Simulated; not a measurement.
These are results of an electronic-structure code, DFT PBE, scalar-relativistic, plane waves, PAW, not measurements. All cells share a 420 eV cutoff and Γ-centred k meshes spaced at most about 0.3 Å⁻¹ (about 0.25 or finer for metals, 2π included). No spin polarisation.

Each guess is relaxed in cell and atoms at zero pressure, on a coarse mesh first where it starts far from rest and then on a converged one. The steps can't lower the symmetry of the start, but it can rise. Energies are static (0 K, no zero-point motion).

Two unrelaxed guesses for Li6Ru:

A.

```xyz
7
Lattice="0.0000 3.4436 3.4436 3.4436 0.0000 3.4436 3.4436 3.4436 0.0000" Properties=species:S:1:pos:R:3 pbc="T T T"
Li    0.0000    1.7218    1.7218
Li    3.4436    1.7218    1.7218
Li    1.7218    0.0000    1.7218
Li    1.7218    3.4436    1.7218
Li    1.7218    1.7218    0.0000
Li    1.7218    1.7218    3.4436
Ru    3.4436    3.4436    3.4436
```

B.

```xyz
7
Lattice="0.0000 3.4852 3.4852 3.4852 0.0000 3.4852 3.4852 3.4852 0.0000" Properties=species:S:1:pos:R:3 pbc="T T T"
Li    1.7426    1.7426    3.4852
Li    1.7426    3.4852    1.7426
Li    1.7426    1.7426    0.0000
Li    1.7426    0.0000    1.7426
Li    3.4852    1.7426    1.7426
Li    0.0000    1.7426    1.7426
Ru    0.0000    0.0000    0.0000
```

**Question.** Do they relax into the same structure? If not, which is lower?

**Answer.** Yes. Both fall into one structure. A: Fm-3m at 11.7 Å³/atom → Fm-3m at 16.7 Å³/atom; B: Fm-3m at 12.1 Å³/atom → Fm-3m at 16.7 Å³/atom. Conventional cell: a = 7.763 Å. Li is surrounded by 2 Ru at 2.74 Å and 8 Li at 2.74 Å; Ru has 12 Li at 2.74 Å.

Space group Fm-3m (No. 225). a = 7.763 Å, b = 7.763 Å, c = 7.763 Å, α = 90.00°, β = 90.00°, γ = 90.00°
| atom | site | symmetry | x | y | z |
| --- | --- | --- | --- | --- | --- |
| Li | 24d | m.mm | 0.2500 | 0.7500 | 0.0000 |
| Ru | 4a | m-3m | 0.0000 | 0.0000 | 0.0000 |

Ends held by symmetry can be saddle points. Even the lowest of the cells shown lies +0.24 eV/atom against the elements. Some structure types and database cells were kept out of the candidates from the start, so a known form may be missing.
